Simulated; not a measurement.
This run works on a generated trial structure, not on a known crystal.

Input and command of a plane-wave DFT calculation:

```yaml
crystal:
  lattice:
    - [3.5297526721, 2.0379036554, 6.3544516433]
    - [-3.5297526721, 2.0379036554, 6.3544516433]
    - [0.0, -4.0758073109, 6.3544516433]
  atoms:
    - { symbol: As, position: [0.8310329819, 0.8310329819, 0.8310329819] }
    - { symbol: As, position: [0.6689670181, 0.6689670181, 0.6689670181] }
    - { symbol: As, position: [0.1689670181, 0.1689670181, 0.1689670181] }
    - { symbol: As, position: [0.3310329819, 0.3310329819, 0.3310329819] }
    - { symbol: Se, position: [0.0392620034, 0.75, 0.4607379966] }
    - { symbol: Se, position: [0.75, 0.4607379966, 0.0392620034] }
    - { symbol: Se, position: [0.4607379966, 0.0392620034, 0.75] }
    - { symbol: Se, position: [0.9607379966, 0.25, 0.5392620034] }
    - { symbol: Se, position: [0.5392620034, 0.9607379966, 0.25] }
    - { symbol: Se, position: [0.25, 0.5392620034, 0.9607379966] }
basis:
  ecutwfc: 420
kpoints:
  mp_grid: { grid: [6, 6, 6] }
hamiltonian:
  xc: pbe
scf:
  occupations: { method: gaussian, width: 0.02 }
output:
  forces: true
  stress: true
  eigenvalues: true
relax:
  adjacent_minimum: "off"
  f_tol: 0.01
  max_steps: 80
  cell: { stress_tol: 0.05 }
```

```bash
dft run input.yaml --threads 1 --pin off --max-ram 2560MiB --backend cpu --events-out ev --progress --plain --runs-dir out
```

Processor: Arm Neoverse N1, 1 thread, on a host shared with other jobs.

Q: Estimate time, memory and problem size.

A: About 11 min, peak memory 0.92 GiB. It solves 94 bands at 32 k points (after reduction by symmetry) with about 5253 plane waves (on the last cell), in 42 SCF iterations over 7 ionic steps.
